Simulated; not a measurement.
5 guesses for Zr₂PbO and where they end

Computed with an electronic-structure code, DFT PBE, scalar-relativistic, plane waves, PAW. All cells share a 420 eV cutoff and Γ-centred k meshes spaced at most about 0.3 Å⁻¹ (about 0.25 or finer for metals, 2π included). No spin polarisation in the final relaxations.

Each guess was relaxed in cell and atoms at zero pressure, within the symmetry of its start. These are static total energies at zero pressure. Coordination counts Pb or Zr atoms around O (for each partner element, those within 1.25 times its shortest distance or 1.15 times the sum of covalent radii, where it is the nearest in units of that sum or under 1.3).

```
guess     made from  start group  V start (Å³/atom)  end group  V end (Å³/atom)  coordination at the end  gap on mesh (eV)  E over the lowest end (meV/atom)
    1   random cell         R-3m               19.6       R-3m             29.2                      O 2                 0                               441
    2   random cell       P6/mmm               21.4          ?                ?                        ?                 ?                                 ?
    3   Ce2BiN type       P4/nmm               18.9     P4/nmm             19.3                      O 5                 0                                 0
    4  Dy2InAg type       P4/mmm               18.9     P4/mmm             17.7                      O 8                 0                               529
    5   random cell        P-3m1               18.2      P-3m1             18.4                      O 6                 0                               106
```

Guess 2 as it starts:

```cif
data_structure
_symmetry_space_group_name_H-M 'P6/mmm'
_symmetry_Int_Tables_number 191
_cell_length_a 3.6457
_cell_length_b 3.6457
_cell_length_c 7.4394
_cell_angle_alpha 90.000
_cell_angle_beta 90.000
_cell_angle_gamma 120.000
_cell_volume 85.63
loop_
_atom_site_label
_atom_site_type_symbol
_atom_site_symmetry_multiplicity
_atom_site_Wyckoff_symbol
_atom_site_fract_x
_atom_site_fract_y
_atom_site_fract_z
_atom_site_occupancy
Zr1 Zr 2 e 0.00000 0.00000 0.30205 1
Pb1 Pb 1 a 0.00000 0.00000 0.00000 1
O1 O 1 b 0.00000 0.00000 0.50000 1
```

Question: Fill in the missing row: what does this guess relax into, and where does it rank?

Answer: It ends in space group P6/mmm (No. 191), with a = 3.292 Å, c = 10.145 Å, 23.8 Å³/atom and no gap. It lies 0.53 eV/atom over the lowest end, within the noise of guess 4 and so the highest of the set. Counting Pb or Zr atoms around O, this end has O 2 and the lowest (guess 3) has O 5.

```cif
data_structure
_symmetry_space_group_name_H-M 'P6/mmm'
_symmetry_Int_Tables_number 191
_cell_length_a 3.2923
_cell_length_b 3.2923
_cell_length_c 10.1453
_cell_angle_alpha 90.000
_cell_angle_beta 90.000
_cell_angle_gamma 120.000
_cell_volume 95.24
loop_
_atom_site_label
_atom_site_type_symbol
_atom_site_symmetry_multiplicity
_atom_site_Wyckoff_symbol
_atom_site_fract_x
_atom_site_fract_y
_atom_site_fract_z
_atom_site_occupancy
Zr1 Zr 2 e 0.00000 0.00000 0.30903 1
Pb1 Pb 1 a 0.00000 0.00000 0.00000 1
O1 O 1 b 0.00000 0.00000 0.50000 1
```

The zero of energy is the elements' standard structures at the same level (O₂ as a molecule); no fitted shifts are applied.

Question: Is the lowest end bound against the elements?

Answer: Yes: its formation energy is −1.26 eV/atom. Whether it is stable depends on the other phases of the system, which aren't compared here.

For metals, differences of a few meV/atom aren't resolved. Spin–orbit coupling, which can matter for Pb, is left out. Cells relaxed within their symmetry can be saddle points. A lower structure may well exist outside this small set. Some structure types and database cells were kept out of the candidates from the start, so a known form may be missing.

Timing: 5 of the runs behind this (PBE cell relaxation; inputs of 4 to 8 atoms) needed 3.9 to 17 min of wall time each (median 9.7 min), on one thread of AMD EPYC (Zen 3). Launch command: `dft run input.yaml --threads 1 --pin off --max-ram 2560MiB --backend cpu --events-out ev --progress --plain --runs-dir out`. The hosts were shared, so the times are rough. The program was a development build.
